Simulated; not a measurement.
# The perfect armchair MoS2 nanoribbon (N = 5, bare edges), part 3 of 4

Aim: is the armchair MoS2 nanoribbon (N = 5, bare edges) a metal or a semiconductor?

DFT PBE, plane waves, PAW; relaxation of a wire's period (the session's first sound run).

So far, band gap (eV): step 3 (bands of the perfect wire, PBE) 0.524; step 4 (levels at the same atoms, level LDA, cutoff 420 eV, LDA PBE) 0.451; step 5 (levels at the same atoms, level PBEsol, cutoff 420 eV, PBEsol PBE) 0.494; step 6 (another level of theory, level r2SCAN, cutoff 500 eV, r2SCAN PBE) 0.728.

**8. With spin-orbit coupling**

This step: DFT PBE, plane waves, fully relativistic PAW; bands of a perfect wire with spin-orbit coupling.

Spin-orbit coupling mixes the spins and splits bands that cross or touch without it, so it can open or close channels. Fully relativistic datasets take the place of the scalar ones. Against the first PBE run of this kind, the mesh along the wire has 10 points against 15.

input.yaml

```yaml
crystal:
  lattice:
    - [13.36, 0.0, 0.0]
    - [0.0, 10.12, 0.0]
    - [0.0, 0.0, 5.4439758386]
  atoms:
    - { symbol: Mo, position: [0.275221377, 0.5, 0.021808392] }
    - { symbol: Mo, position: [0.5, 0.5, 0.988362997] }
    - { symbol: Mo, position: [0.724778623, 0.5, 0.021808392] }
    - { symbol: S, position: [0.25518499, 0.653912728, 0.325597363] }
    - { symbol: S, position: [0.25518499, 0.346087272, 0.325597363] }
    - { symbol: S, position: [0.5, 0.648281373, 0.33512031] }
    - { symbol: S, position: [0.5, 0.351718627, 0.33512031] }
    - { symbol: S, position: [0.74481501, 0.653912728, 0.325597363] }
    - { symbol: S, position: [0.74481501, 0.346087272, 0.325597363] }
    - { symbol: Mo, position: [0.374134878, 0.5, 0.508371775] }
    - { symbol: Mo, position: [0.625865122, 0.5, 0.508371775] }
    - { symbol: S, position: [0.381363683, 0.658586447, 0.827994982] }
    - { symbol: S, position: [0.381363683, 0.341413553, 0.827994982] }
    - { symbol: S, position: [0.618636317, 0.658586447, 0.827994982] }
    - { symbol: S, position: [0.618636317, 0.341413553, 0.827994982] }
kpoints:
  mp_grid: { grid: [1, 1, 10] }
  band_path: { path: ["Γ", Z], npoints: 50 }
scf:
  occupations: { method: fermi_dirac, width: 0.05 }
hamiltonian:
  xc: pbe
  pseudopotentials: { kind: paw_fr }
magnetization:
  noncollinear: true
  spin_orbit: true
```

On the command line:

```
$ dft run input.yaml --threads 8 --pin off --max-ram 16384MiB --backend cpu --events-out ev --progress --plain --runs-dir out
```

Numbers of over 12 decimals in the logs are rounded to 6 here.

Output:

```text
[...]
non-collinear run that drives no moment, with spin-orbit: no starting moment large enough to seed its density (crystal.atoms[].spin), no starting occupations that ask for one, no magnetisation constraint and no magnetic field, so the semilocal B_xc is pinned to zero
Crystal: 15 atoms, lattice volume = 736.043 Å³
Basis set: ecut = 420 eV, 14387 PW (Γ)
Bands: 160, of which v1, the nominal top of the filled ones, is band 130 counted from 1 (129 counted from 0)
Symmetry: 4 space group operations + 4 with time reversal
[...]
k-points: 6 of 10 (time reversal used)
Projection manifold: j_resolved (fully-relativistic pseudo-atomic orbitals)
[...]
SCF iter   1: F=—  HF=-33822.306465 eV  |F-HF|=—  |Δ(HF+E_count)|=         —  Δρ=5.90e-2  dr2=4.74e1  dr2_m=0.00e0 (ungated)  ethr=3.10e-3  |M|=0.00e0 ∫|m|=0.00e0 μB  |m|>n=0.0e0 m-floor=0.0e0 τ_xc=0.0e0  β_m=0.30  ⟨swp⟩=8.5  Hψ=5065  notcnv=0
[...]
spin=Noncollinear: Resta preconditioning applied to the charge; magnetization (m_x, m_y, m_z) channels mix plain (no charge-response kernel on spin).
SCF iter   2: F=—  HF=-33813.724980 eV  |F-HF|=—  |Δ(HF+E_count)|=    8.58e0  Δρ=2.36e-2  dr2=6.35e0  dr2_m=0.00e0 (ungated)  ethr=3.10e-3  |M|=0.00e0 ∫|m|=0.00e0 μB  |m|>n=0.0e0 m-floor=0.0e0 τ_xc=0.0e0  β_m=0.32  ⟨swp⟩=3.3  Hψ=2122  notcnv=0  defer=64
[...]
SCF iter  14: F=-33812.125688 eV  HF=-33812.125688 eV  |F-HF|=8.66e-9  |Δ(HF+E_count)|=   3.80e-7  Δρ=3.10e-6  dr2=8.32e-8  dr2_m=0.00e0 (ungated)  ethr=7.69e-11  |M|=0.00e0 ∫|m|=0.00e0 μB  |m|>n=0.0e0 m-floor=0.0e0 τ_xc=0.0e0  ⟨swp⟩=10.7  Hψ=4001  notcnv=0
SCF 1 converged in 14 iterations: F = -33812.125688 eV  dr2 = 8.32e-8
[...]
SCF converged after 14 iterations
Magnetization: |M| = 0.0000 μB,  M = (+0.0000, +0.0000, +0.0000) μB
Absolute magnetization: 0.0000 μB (∫|m|)
  site 0: m = (+0.0000, +0.0000, +0.0000) μB, |m| = 0.0000 μB  (R = 0.94 Å)
  site 1: m = (+0.0000, +0.0000, +0.0000) μB, |m| = 0.0000 μB  (R = 0.99 Å)
  site 2: m = (+0.0000, +0.0000, +0.0000) μB, |m| = 0.0000 μB  (R = 0.94 Å)
  site 3: m = (+0.0000, +0.0000, +0.0000) μB, |m| = 0.0000 μB  (R = 0.94 Å)
  site 4: m = (+0.0000, +0.0000, +0.0000) μB, |m| = 0.0000 μB  (R = 0.94 Å)
  site 5: m = (+0.0000, +0.0000, +0.0000) μB, |m| = 0.0000 μB  (R = 0.99 Å)
  site 6: m = (+0.0000, +0.0000, +0.0000) μB, |m| = 0.0000 μB  (R = 0.99 Å)
  site 7: m = (+0.0000, +0.0000, +0.0000) μB, |m| = 0.0000 μB  (R = 0.94 Å)
  site 8: m = (+0.0000, +0.0000, +0.0000) μB, |m| = 0.0000 μB  (R = 0.94 Å)
  site 9: m = (+0.0000, +0.0000, +0.0000) μB, |m| = 0.0000 μB  (R = 0.98 Å)
  site 10: m = (+0.0000, +0.0000, +0.0000) μB, |m| = 0.0000 μB  (R = 0.98 Å)
  site 11: m = (+0.0000, +0.0000, +0.0000) μB, |m| = 0.0000 μB  (R = 0.98 Å)
  site 12: m = (+0.0000, +0.0000, +0.0000) μB, |m| = 0.0000 μB  (R = 0.98 Å)
  site 13: m = (+0.0000, +0.0000, +0.0000) μB, |m| = 0.0000 μB  (R = 0.98 Å)
  site 14: m = (+0.0000, +0.0000, +0.0000) μB, |m| = 0.0000 μB  (R = 0.98 Å)
Free energy (F): -33812.125688 eV
[...]
Internal energy: -33812.119062 eV  (E = F + TS)
E sigma→0 (E₀):  -33812.122375 eV
Entropy (-TS):   -0.006626 eV (-0.442 meV/atom)
Fermi energy:    0.588797 eV
[...]
--- Band table (eV; the first three rows and the last of 6) ---
  k-point 0: bands = [... 126 lower, 0.2608, 0.2608, 0.3290, 0.3290, 0.8886, 0.8886, 0.9058, 0.9058, ... 26 higher]
  k-point 1: bands = [... 126 lower, 0.2606, 0.2606, 0.3040, 0.3040, 0.8931, 0.8931, 0.9430, 0.9430, ... 26 higher]
  k-point 2: bands = [... 126 lower, 0.2184, 0.2184, 0.2743, 0.2743, 0.8619, 0.8619, 1.0398, 1.0398, ... 26 higher]
  k-point 5: bands = [... 126 lower, 0.2822, 0.2822, 0.3111, 0.3111, 0.8666, 0.8666, 1.1304, 1.1304, ... 26 higher]
```

It took 2.4 min on 8 threads of Intel Xeon Platinum 8559C (Emerald Rapids), shared host; peak memory 13 GiB; 19 min of CPU time.

Numbers from this step:

- energy at zero smearing: -33812.1224 eV
- band gap: 0.5106 eV

The electronic bands at the labelled points (eV, zero at the Fermi level; v1 is the highest filled band, c1 the lowest empty one):

```tsv
point	v4	v3	v2	v1	c1	c2	c3	c4
Γ	-0.33	-0.33	-0.26	-0.26	0.30	0.30	0.32	0.32
halfway	-0.35	-0.35	-0.31	-0.31	0.26	0.26	0.49	0.49
Z	-0.31	-0.31	-0.28	-0.28	0.28	0.28	0.54	0.54
```

The gap is 0.511 eV, against 0.524 eV under PBE at the relaxed period, with no moment.

**9. At a strained period, period over the relaxed period 0.94**

This step: DFT PBE, plane waves, PAW; relaxation at a fixed period.

The period is set to 0.94 times the relaxed one and the atoms relax within it: strain changes bond lengths and angles, which shifts the bands against each other. Against the first PBE run of this kind, the mesh along the wire has 12 points against 15.

The cell differs from the one that the last finished run ended in (c 5.444 → 5.117 Å).

Changes to input.yaml since step 8:

```diff
@@ -4,7 +4,7 @@
     - [0.0, 10.12, 0.0]
-    - [0.0, 0.0, 5.4439758386]
+    - [0.0, 0.0, 5.1173372883]
   atoms:
-    - { symbol: Mo, position: [0.275221377, 0.5, 0.021808392] }
+    - { symbol: Mo, position: [0.275221377, 0.5, 0.021808392], spin: 0.3 }
     - { symbol: Mo, position: [0.5, 0.5, 0.988362997] }
-    - { symbol: Mo, position: [0.724778623, 0.5, 0.021808392] }
+    - { symbol: Mo, position: [0.724778623, 0.5, 0.021808392], spin: 0.3 }
     - { symbol: S, position: [0.25518499, 0.653912728, 0.325597363] }
@@ -21,4 +21,6 @@
     - { symbol: S, position: [0.618636317, 0.341413553, 0.827994982] }
+magnetization:
+  spin_polarized: true
 kpoints:
-  mp_grid: { grid: [1, 1, 10] }
+  mp_grid: { grid: [1, 1, 12] }
   band_path: { path: ["Γ", Z], npoints: 50 }
@@ -28,5 +30,6 @@
   xc: pbe
-  pseudopotentials: { kind: paw_fr }
-magnetization:
-  noncollinear: true
-  spin_orbit: true
+relax:
+  max_steps: 40
+  f_tol: 0.02
+output:
+  stress: true
```

Output:

```text
Warning: output.stress: scf.convergence.dr2_threshold = 1e-7 eV (the SCF's general default) is looser than the 1.5e-9 eV advised for a printed stress (1e-10 eV for each atom of the cell: 15). What an SCF threshold leaves in a stress goes as its square root, and in the free energy as the threshold itself, and one threshold admits the most on a small cell: [figures from the program's tests cut] Every solve of this run  [...]
[...]
Crystal: 15 atoms, lattice volume = 691.880 Å³
Basis set: ecut = 420 eV, 13469 PW (Γ), exchange–correlation on 180×144×72 points (8 copies of the dense FFT grid, shifted against one another)
Bands: 81, of which v1, the nominal top of the filled ones, is band 65 counted from 1 (64 counted from 0)
Symmetry: 4 space group operations
[...]
k-points: 7 of 12 (time reversal used)
[...]
Starting moments: Σ|m| = 0.6 μB on 2 of 15 sites
[...]
SCF iter   1: F=—  HF=-33813.648281 eV  |F-HF|=—  |Δ(HF+E_count)|=         —  Δρ=2.80e-2 (↑2.80e-2 ↓2.67e-2)  dr2=3.21e1  dr2_m=1.48e-2  M=0.016 μB ∫|m|=0.456 μB  β_m=0.30  ethr=3.10e-3  ⟨swp⟩=7.5  Hψ=5088  notcnv=0
[...]
SCF iter  14: F=-33805.407821 eV  HF=-33805.407821 eV  |F-HF|=4.41e-8  |Δ(HF+E_count)|=  9.60e-10  Δρ=1.27e-6 (↑1.27e-6 ↓6.87e-7)  dr2=5.76e-8  dr2_m=1.61e-9  M=0.000 μB ∫|m|=0.000 μB  ethr=6.14e-10  ⟨swp⟩=2.3  Hψ=2097  notcnv=0
[...]
SCF 1 converged in 14 iterations: F = -33805.407821 eV  dr2 = 5.76e-8
[...]
relax step   1: F+E_penalty+E_count = -33805.40782109 eV  Δ(F+E_penalty+E_count) = +0.000e0 eV  max|allowed force component| = 1.727e0 eV/Å  Δτ_max = 0.0000 Å  (14 SCF iters, dr2 threshold 1.00e-5 eV, accepted)
[...]
SCF iter  10: F=-33805.810764 eV  HF=-33805.810786 eV  |F-HF|=2.13e-5  |Δ(HF+E_count)|=   2.10e-5  Δρ=1.73e-5 (↑1.73e-5 ↓1.64e-5)  dr2=2.30e-5  dr2_m=2.34e-9  M=-0.000 μB ∫|m|=0.000 μB  ethr=7.36e-9  ⟨swp⟩=1.9  Hψ=3450  notcnv=0
[...]
SCF 2 converged in 10 iterations: F = -33805.810764 eV  dr2 = 2.30e-5
[...]
relax step   2: F+E_penalty+E_count = -33805.81076430 eV  Δ(F+E_penalty+E_count) = -4.029e-1 eV  max|allowed force component| = 6.076e-1 eV/Å  Δτ_max = 0.1939 Å  (10 SCF iters, dr2 threshold 1.00e-4 eV, accepted)
SCF iter   1: F=—  HF=-33805.875653 eV  |F-HF|=—  |Δ(HF+E_count)|=         —  Δρ=1.88e-3 (↑1.88e-3 ↓1.87e-3)  dr2=9.12e-2  dr2_m=6.75e-4  M=-0.000 μB ∫|m|=0.012 μB  β_m=0.30  ethr=1.36e-3  ⟨swp⟩=4.0  Hψ=2470  notcnv=0  defer=78
[...]
SCF iter  10: F=-33805.865954 eV  HF=-33805.865962 eV  |F-HF|=7.18e-6  |Δ(HF+E_count)|=   2.36e-6  Δρ=9.77e-6 (↑9.42e-6 ↓9.77e-6)  dr2=7.68e-6  dr2_m=2.74e-10  M=-0.000 μB ∫|m|=0.000 μB  ethr=4.35e-10  ⟨swp⟩=1.0  Hψ=3281  notcnv=0
[...]
SCF 3 converged in 10 iterations: F = -33805.865954 eV  dr2 = 7.68e-6
relax step   3: F+E_penalty+E_count = -33805.86595447 eV  Δ(F+E_penalty+E_count) = -5.519e-2 eV  max|allowed force component| = 2.904e-1 eV/Å  Δτ_max = 0.0630 Å  (10 SCF iters, dr2 threshold 2.31e-5 eV, accepted)
[...]
relax step   4: F+E_penalty+E_count = -33805.87655904 eV  Δ(F+E_penalty+E_count) = -1.060e-2 eV  max|allowed force component| = 1.276e-1 eV/Å  Δτ_max = 0.0149 Å  (7 SCF iters, dr2 threshold 1.04e-5 eV, accepted)
[...]
relax step   5: F+E_penalty+E_count = -33805.87956459 eV  Δ(F+E_penalty+E_count) = -3.006e-3 eV  max|allowed force component| = 9.717e-2 eV/Å  Δτ_max = 0.0174 Å  (8 SCF iters, dr2 threshold 3.14e-6 eV, accepted)
[...]
relax step   6: F+E_penalty+E_count = -33805.88027142 eV  Δ(F+E_penalty+E_count) = -7.068e-4 eV  max|allowed force component| = 2.526e-2 eV/Å  Δτ_max = 0.0059 Å  (6 SCF iters, dr2 threshold 1.82e-6 eV, accepted)
SCF iter   1: F=—  HF=-33805.880286 eV  |F-HF|=—  |Δ(HF+E_count)|=         —  Δρ=1.33e-5 (↑1.33e-5 ↓1.32e-5)  dr2=3.98e-6  dr2_m=2.44e-9  M=-0.000 μB ∫|m|=0.000 μB  β_m=0.65  ethr=4.69e-8  ⟨swp⟩=2.0  Hψ=2058  notcnv=0  defer=68
[...]
SCF iter   5: F=-33805.880285 eV  HF=-33805.880285 eV  |F-HF|=1.87e-8  |Δ(HF+E_count)|=   6.50e-9  Δρ=6.81e-7 (↑6.81e-7 ↓6.81e-7)  dr2=2.46e-8  dr2_m=3.48e-12  M=-0.000 μB ∫|m|=0.000 μB  ethr=2.40e-11  ⟨swp⟩=2.0  Hψ=3754  notcnv=0
[...]
SCF 7 converged in 5 iterations: F = -33805.880285 eV  dr2 = 2.46e-8
relax step   7: F+E_penalty+E_count = -33805.88028542 eV  Δ(F+E_penalty+E_count) = -1.400e-5 eV  max|allowed force component| = 1.749e-3 eV/Å  Δτ_max = 0.0008 Å  (5 SCF iters, accepted)
[...]
the band table was solved once a step of the walk had ended and its energy, with any forces and stress, was formed, with the checks that follow a solve (5649 applications of the Hamiltonian). They found nothing against the state; the energy, forces and stress were not computed again (output.eigenvalues in the input reference)
[...]
SCF converged after 5 iterations
Magnetization: -0.0000 μB (65.0000 up, 65.0000 down)
Absolute magnetization: 0.0000 μB (∫|ρ↑−ρ↓|, with the PAW one-centre terms)
[...]
Per-site moments (μB) at R_I (Å): [(-8.243663300757898e-7, 0.952418), (6.211636073751927e-7, 0.974152), (-8.243663301341974e-7, 0.952418), (2.800438593666096e-7, 0.952418), (2.8004385928806387e-7, 0.952418), (2.7450760335731893e-8, 0.974152), (2.7450760149761214e-8, 0.974152), (2.8004385937623936e-7, 0.952418), (2.8004385928103175e-7, 0.952418), (-7.544754613999112e-8, 0.967779), (-7.54475461358305e-8, 0.967779), (-4.4524531091800815e-9, 0.967779), (-4.452453225283567e-9, 0.967779), (-4.452453107210415e-9, 0.967779), (-4.452453224490856e-9, 0.967779)]
Free energy (F): -33805.880285 eV
[...]
Internal energy: -33805.871071 eV  (E = F + TS)
E sigma→0 (E₀):  -33805.875678 eV
Entropy (-TS):   -0.009215 eV (-0.614 meV/atom)
Fermi energy:    0.994517 eV
[...]
--- Forces (eV/Å), atoms counted from 1 ---
  atom   1  Mo     0.00116970     0.00000000    -0.00014452
  atom   2  Mo     0.00000000    -0.00000000    -0.00079924
  atom   3  Mo    -0.00116970    -0.00000000    -0.00014452
  atom   4  S     -0.00068735     0.00026430    -0.00025965
  atom   5  S     -0.00068735    -0.00026430    -0.00025965
  atom   6  S      0.00000000     0.00032579    -0.00072722
  atom   7  S      0.00000000    -0.00032579    -0.00072722
  atom   8  S      0.00068735     0.00026430    -0.00025965
  atom   9  S      0.00068735    -0.00026430    -0.00025965
  atom  10  Mo     0.00115810    -0.00000000     0.00175467
  atom  11  Mo    -0.00115810     0.00000000     0.00175467
  atom  12  S     -0.00056840    -0.00113387     0.00003938
  atom  13  S     -0.00056840     0.00113387     0.00003938
  atom  14  S      0.00056840    -0.00113387     0.00003938
  atom  15  S      0.00056840     0.00113387     0.00003938
  max |Σ_I F_I| component: 8.56e-5 eV/Å
--- Stress (GPa, compression-positive) ---
        0.006159      -0.000000      -0.000000
       -0.000000       0.034269       0.000000
       -0.000000       0.000000       2.399040
  P = ⅓ Tr σ = 0.8132 GPa (8.132 kbar)
--- Band table (eV; the first three rows and the last of 14) ---
  k-point 0 ↑: bands = [... 61 lower, 0.5363, 0.6485, 0.7112, 0.8331, 1.1790, 1.2492, 1.3172, 1.5755, ... 12 higher]
  k-point 1 ↑: bands = [... 61 lower, 0.5318, 0.6542, 0.6636, 0.7825, 1.2577, 1.2927, 1.2974, 1.5653, ... 12 higher]
  k-point 2 ↑: bands = [... 61 lower, 0.5043, 0.5182, 0.6767, 0.6895, 1.2528, 1.4084, 1.4227, 1.5506, ... 12 higher]
  k-point 6 ↓: bands = [... 61 lower, 0.1299, 0.3000, 0.4292, 0.6237, 1.3481, 1.5871, 1.6469, 1.7836, ... 12 higher]
--- Relaxed structure (7 steps of the walk, 7 accepted, 0 SCFs on fresh bases) ---
  F+E_penalty+E_count = -33805.88028542 eV   max|allowed force component| = 1.749e-3 eV/Å
  atoms:
    - { symbol: Mo, position: [0.266717, 0.5, 0.000169916] }
    - { symbol: Mo, position: [0.500000, 0.5, 0.989089] }
    - { symbol: Mo, position: [0.733283, 0.5, 0.000169916] }
    - { symbol: S, position: [0.246059, 0.652023, 0.332254] }
    - { symbol: S, position: [0.246059, 0.347977, 0.332254] }
    - { symbol: S, position: [0.500000, 0.652399, 0.338571] }
    - { symbol: S, position: [0.500000, 0.347601, 0.338571] }
    - { symbol: S, position: [0.753941, 0.652023, 0.332254] }
    - { symbol: S, position: [0.753941, 0.347977, 0.332254] }
    - { symbol: Mo, position: [0.373115, 0.5, 0.501686] }
    - { symbol: Mo, position: [0.626885, 0.5, 0.501686] }
    - { symbol: S, position: [0.379404, 0.659714, 0.833593] }
    - { symbol: S, position: [0.379404, 0.340286, 0.833593] }
    - { symbol: S, position: [0.620596, 0.659714, 0.833593] }
    - { symbol: S, position: [0.620596, 0.340286, 0.833593] }
```

Wall time 70 s (8 threads); peak memory 4.5 GiB.

Relaxation path:

```tsv
step	energy less that of the first step (eV)	largest force component (eV/Å)
1	0.0000	1.7267
2	-0.4029	0.6076
3	-0.4581	0.2904
4	-0.4687	0.1276
5	-0.4717	0.0972
6	-0.4725	0.0253
7	-0.4725	0.0017
```

Forces are held to the 4 operations that the run works with; a distortion that breaks them can't arise in this run.

The atoms that moved most (Å):

```tsv
atom	dx	dy	dz	length
Mo1	-0.114	0.000	-0.111	0.159
Mo3	0.114	0.000	-0.111	0.159
S4	-0.122	-0.019	0.034	0.128
S5	-0.122	0.019	0.034	0.128
S8	0.122	-0.019	0.034	0.128
S9	0.122	0.019	0.034	0.128
S6	0.000	0.042	0.018	0.045
S7	0.000	-0.042	0.018	0.045
```

The relaxed structure:

```xyz
15
Lattice="13.3600 0.0000 0.0000 0.0000 10.1200 0.0000 0.0000 0.0000 5.1173" Properties=species:S:1:pos:R:3
Mo    3.5633    5.0600    0.0009
Mo    6.6800    5.0600    5.0615
Mo    9.7967    5.0600    0.0009
S     3.2873    6.5985    1.7003
S     3.2873    3.5215    1.7003
S     6.6800    6.6023    1.7326
S     6.6800    3.5177    1.7326
S    10.0727    6.5985    1.7003
S    10.0727    3.5215    1.7003
Mo    4.9848    5.0600    2.5673
Mo    8.3752    5.0600    2.5673
S     5.0688    6.6763    4.2658
S     5.0688    3.4437    4.2658
S     8.2912    6.6763    4.2658
S     8.2912    3.4437    4.2658
```

Numbers from this step:

```
energy at zero smearing : -33805.8757 eV
band gap                : 0.346 eV
```

The gap is 0.346 eV, against 0.524 eV under PBE at the relaxed period, with no moment.

**10. Strain along the wire, period over the relaxed period 0.97**

The period is set to 0.97 times the relaxed one and the atoms relax within it: strain changes bond lengths and angles, which shifts the bands against each other. Against the first PBE run of this kind, the mesh along the wire has 12 points against 15.

The cell differs from the one that the last finished run ended in (c 5.117 → 5.281 Å).

Changes to input.yaml since step 9:

```diff
@@ -4,3 +4,3 @@
     - [0.0, 10.12, 0.0]
-    - [0.0, 0.0, 5.1173372883]
+    - [0.0, 0.0, 5.2806565635]
   atoms:
```

Output:

```text
[...]
Crystal: 15 atoms, lattice volume = 713.962 Å³
Basis set: ecut = 420 eV, 13933 PW (Γ), exchange–correlation on 180×144×72 points (8 copies of the dense FFT grid, shifted against one another)
Bands: 81, of which v1, the nominal top of the filled ones, is band 65 counted from 1 (64 counted from 0)
[...]
- { symbol: S, position: [0.749078, 0.346727, 0.328267] }
    - { symbol: Mo, position: [0.373535, 0.5, 0.505540] }
    - { symbol: Mo, position: [0.626465, 0.5, 0.505540] }
    - { symbol: S, position: [0.380785, 0.659250, 0.830568] }
    - { symbol: S, position: [0.380785, 0.340750, 0.830568] }
    - { symbol: S, position: [0.619215, 0.659250, 0.830568] }
    - { symbol: S, position: [0.619215, 0.340750, 0.830568] }
[key lines of the parts left out:]
SCF converged after 6 iterations
Magnetization: -0.0000 μB (65.0000 up, 65.0000 down)
Free energy (F): -33806.134768 eV
Fermi energy:    0.774863 eV
P = ⅓ Tr σ = 0.4351 GPa (4.351 kbar)
```

It took 61 s on 8 threads; peak memory 4.6 GiB; 7.8 min of CPU time.

Step by step:

```tsv
step	energy less that of the first step (eV)	largest force component (eV/Å)
1	0.0000	0.7857
2	-0.0792	0.3481
3	-0.1017	0.1315
4	-0.1037	0.0767
5	-0.1046	0.0388
6	-0.1047	0.0216
7	-0.1047	0.0031
```

The run keeps the 4 symmetry operations that it works with, so distortions that break them were not tested.

The atoms that moved most (Å):

```tsv
atom	dx	dy	dz	length
Mo3	0.051	0.000	-0.052	0.073
Mo1	-0.051	0.000	-0.052	0.073
S8	0.057	-0.006	0.014	0.059
S4	-0.057	-0.006	0.014	0.059
S9	0.057	0.006	0.014	0.059
S5	-0.057	0.006	0.014	0.059
S6	0.000	0.021	0.010	0.023
S7	0.000	-0.021	0.010	0.023
```

The relaxed structure:

```cif
data_structure
_symmetry_space_group_name_H-M 'P 1'
_symmetry_Int_Tables_number 1
_cell_length_a 13.3600
_cell_length_b 10.1200
_cell_length_c 5.2807
_cell_angle_alpha 90.000
_cell_angle_beta 90.000
_cell_angle_gamma 90.000
_cell_volume 713.96
loop_
_atom_site_label
_atom_site_type_symbol
_atom_site_fract_x
_atom_site_fract_y
_atom_site_fract_z
_atom_site_occupancy
Mo1 Mo 0.27137 0.50000 0.01204 1
Mo2 Mo 0.50000 0.50000 0.98898 1
Mo3 Mo 0.72863 0.50000 0.01204 1
S4 S 0.25092 0.65327 0.32827 1
S5 S 0.25092 0.34673 0.32827 1
S6 S 0.50000 0.65031 0.33693 1
S7 S 0.50000 0.34969 0.33693 1
S8 S 0.74908 0.65327 0.32827 1
S9 S 0.74908 0.34673 0.32827 1
Mo10 Mo 0.37354 0.50000 0.50554 1
Mo11 Mo 0.62646 0.50000 0.50554 1
S12 S 0.38078 0.65925 0.83057 1
S13 S 0.38078 0.34075 0.83057 1
S14 S 0.61922 0.65925 0.83057 1
S15 S 0.61922 0.34075 0.83057 1
```

This step gave:

```yaml
energy_at_zero_smearing: -33806.1309 eV
band_gap: 0.46 eV
```

The gap is 0.46 eV, against 0.524 eV under PBE at the relaxed period, with no moment.

(Continued in part 4 of 4.)

[Logs are printed without paths, hosts, clocks, repeated set-up lines and the standing remarks that a program may print on its own settings, such as how far it seeks lower states.]

[Hosts, paths, dates, database ids (printed as entryN), source tags and the programs' standing remarks are cut or masked in the printed files.]
